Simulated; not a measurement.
**72-atom supercell of alpha-quartz SiO2 with displaced atoms**

Aim: forces and frontier levels of a cell whose atoms are off their sites, by PBEsol, HSE06 and r²SCAN.

Program: an electronic-structure code, PAW, plane waves. These are calculated values, not measurements.

### 1 The starting cell

72 atoms (24 Si, 48 O); a = 9.902 Å, b = 9.902 Å, c = 10.886 Å, α = 90.00°, β = 90.00°, γ = 120.00°. All atoms were shaken off their sites by about 0.15 Å along each axis.

Plan of the steps: (2) PBEsol single point at the single k point (¼, ¼, ¼), on 1 × NVIDIA GB300 with 8 threads of Arm Neoverse-V2; (3) HSE06 single point at the single k point (¼, ¼, ¼), on 1 × NVIDIA GB300 with 8 threads of Arm Neoverse-V2; (4) r²SCAN single point at the single k point (¼, ¼, ¼), on 1 × NVIDIA GB300 with 8 threads of Arm Neoverse-V2.

### 2 PBEsol on the given atoms

in.yaml reads:

```yaml
crystal:
  lattice:
    - [9.901639, 0.000000, 0.000000]
    - [-4.950819, 8.575071, 0.000000]
    - [0.000000, 0.000000, 10.885880]
  atoms:
    - { symbol: Si, position: [0.249195, 0.013224, 0.162764] }
    - { symbol: Si, position: [0.259173, 0.002427, 0.644050] }
    - { symbol: Si, position: [0.225190, 0.495584, 0.174302] }
    - { symbol: Si, position: [0.228660, 0.502168, 0.666663] }
    - { symbol: Si, position: [0.747072, 0.992112, 0.164017] }
    - { symbol: Si, position: [0.733424, 0.030743, 0.671651] }
    - { symbol: Si, position: [0.709932, 0.484040, 0.158805] }
    - { symbol: Si, position: [0.731816, 0.521047, 0.641559] }
    - { symbol: Si, position: [0.989104, 0.208234, 0.324104] }
    - { symbol: Si, position: [0.999501, 0.205226, 0.835468] }
    - { symbol: Si, position: [0.008375, 0.740181, 0.330269] }
    - { symbol: Si, position: [0.021449, 0.770909, 0.852821] }
    - { symbol: Si, position: [0.504665, 0.232891, 0.322512] }
    - { symbol: Si, position: [0.500760, 0.223946, 0.825373] }
    - { symbol: Si, position: [0.523703, 0.774946, 0.323401] }
    - { symbol: Si, position: [0.515456, 0.725234, 0.825080] }
    - { symbol: Si, position: [0.277422, 0.277389, 0.998309] }
    - { symbol: Si, position: [0.253035, 0.242530, 0.466751] }
    - { symbol: Si, position: [0.279077, 0.759956, 0.993596] }
    - { symbol: Si, position: [0.268168, 0.771405, 0.511169] }
    - { symbol: Si, position: [0.779750, 0.271961, 0.011383] }
    - { symbol: Si, position: [0.756846, 0.242369, 0.479858] }
    - { symbol: Si, position: [0.764437, 0.768017, 0.001940] }
    - { symbol: Si, position: [0.760233, 0.740765, 0.515109] }
    - { symbol: O, position: [0.193719, 0.131461, 0.083567] }
    - { symbol: O, position: [0.245466, 0.158217, 0.601756] }
    - { symbol: O, position: [0.214119, 0.633169, 0.109527] }
    - { symbol: O, position: [0.213909, 0.616968, 0.618611] }
    - { symbol: O, position: [0.708177, 0.134578, 0.120063] }
    - { symbol: O, position: [0.717963, 0.147382, 0.625728] }
    - { symbol: O, position: [0.704014, 0.623707, 0.117988] }
    - { symbol: O, position: [0.719488, 0.630355, 0.612211] }
    - { symbol: O, position: [0.372049, 0.086291, 0.280379] }
    - { symbol: O, position: [0.368401, 0.091545, 0.772548] }
    - { symbol: O, position: [0.342378, 0.553393, 0.275079] }
    - { symbol: O, position: [0.341484, 0.542015, 0.772284] }
    - { symbol: O, position: [0.855355, 0.062966, 0.285092] }
    - { symbol: O, position: [0.871269, 0.054064, 0.761301] }
    - { symbol: O, position: [0.866774, 0.560028, 0.271165] }
    - { symbol: O, position: [0.883639, 0.584575, 0.760671] }
    - { symbol: O, position: [0.393810, 0.266960, 0.451708] }
    - { symbol: O, position: [0.429368, 0.305681, 0.955407] }
    - { symbol: O, position: [0.434554, 0.801042, 0.458330] }
    - { symbol: O, position: [0.425910, 0.779487, 0.919351] }
    - { symbol: O, position: [0.905724, 0.290257, 0.444160] }
    - { symbol: O, position: [0.909223, 0.306420, 0.972371] }
    - { symbol: O, position: [0.933158, 0.801780, 0.443037] }
    - { symbol: O, position: [0.903131, 0.783809, 0.943541] }
    - { symbol: O, position: [0.159482, 0.206847, 0.392666] }
    - { symbol: O, position: [0.119968, 0.197974, 0.885376] }
    - { symbol: O, position: [0.130006, 0.684924, 0.364674] }
    - { symbol: O, position: [0.134874, 0.692996, 0.890420] }
    - { symbol: O, position: [0.617743, 0.200447, 0.418279] }
    - { symbol: O, position: [0.647256, 0.229032, 0.899888] }
    - { symbol: O, position: [0.617481, 0.699361, 0.372375] }
    - { symbol: O, position: [0.638109, 0.680615, 0.899176] }
    - { symbol: O, position: [0.037809, 0.354816, 0.234198] }
    - { symbol: O, position: [0.081798, 0.379098, 0.728813] }
    - { symbol: O, position: [0.090058, 0.872238, 0.223946] }
    - { symbol: O, position: [0.060441, 0.848075, 0.738840] }
    - { symbol: O, position: [0.580238, 0.387356, 0.238735] }
    - { symbol: O, position: [0.589992, 0.396556, 0.709319] }
    - { symbol: O, position: [0.573021, 0.877721, 0.227624] }
    - { symbol: O, position: [0.595342, 0.862635, 0.724170] }
    - { symbol: O, position: [0.283731, 0.405549, 0.040098] }
    - { symbol: O, position: [0.304555, 0.431026, 0.563992] }
    - { symbol: O, position: [0.279507, 0.905792, 0.072617] }
    - { symbol: O, position: [0.249099, 0.899561, 0.571277] }
    - { symbol: O, position: [0.809005, 0.447800, 0.061114] }
    - { symbol: O, position: [0.791080, 0.426709, 0.535540] }
    - { symbol: O, position: [0.790565, 0.905945, 0.069191] }
    - { symbol: O, position: [0.763357, 0.929711, 0.553603] }
  symmetry: { detect: false }
kpoints:
  mp_grid: { grid: [1, 1, 1], shift: [0.25, 0.25, 0.25] }
hamiltonian:
  xc: pbesol
scf:
  occupations: { method: fermi_dirac, width: 0.01 }
output:
  forces: true
  eigenvalues: true
  stress: true
  populations: true
  eigenstates: { kpoints: [[0.25, 0.25, 0.25]], e_range: [-6.0, 6.0], localisation: true }
```

### 3 HSE06 on the same atoms

in.yaml: that of step 2 with these lines changed.

```diff
@@ -82,3 +82,3 @@
 hamiltonian:
-  xc: pbesol
+  xc: hse06
 scf:
@@ -88,3 +88,2 @@
   eigenvalues: true
-  stress: true
   populations: true
```

### 4 r²SCAN single point

in.yaml: that of step 3 with these lines changed.

```diff
@@ -82,3 +82,3 @@
 hamiltonian:
-  xc: hse06
+  xc: r2scan
 scf:
```

What does the calculation give? Wanted: for each run, top filled to lowest empty; pressure; force change.

The runs gave:

```
 level         time  top filled to lowest empty (eV)  pressure (GPa)  force change (eV/Å rms)
PBEsol  4.4 s (GPU)                             1.44           26.54                        0
 HSE06   21 s (GPU)                             2.97               -                    0.264
r²SCAN  5.9 s (GPU)                             1.90               -                    0.223
```

**Reading.** At the same k points, PBEsol gives a spacing 1.53 eV smaller and r²SCAN gives a spacing 1.07 eV smaller than the 2.97 eV of HSE06. The price of HSE06 is about 4.8 times the time of PBEsol here. HSE06 forces are 1 % stiffer than those of PBEsol by the slope, and differ by 0.26 eV/Å rms. With one k point the spacing samples only the states that fold onto it, so it can exceed the gap over the zone.
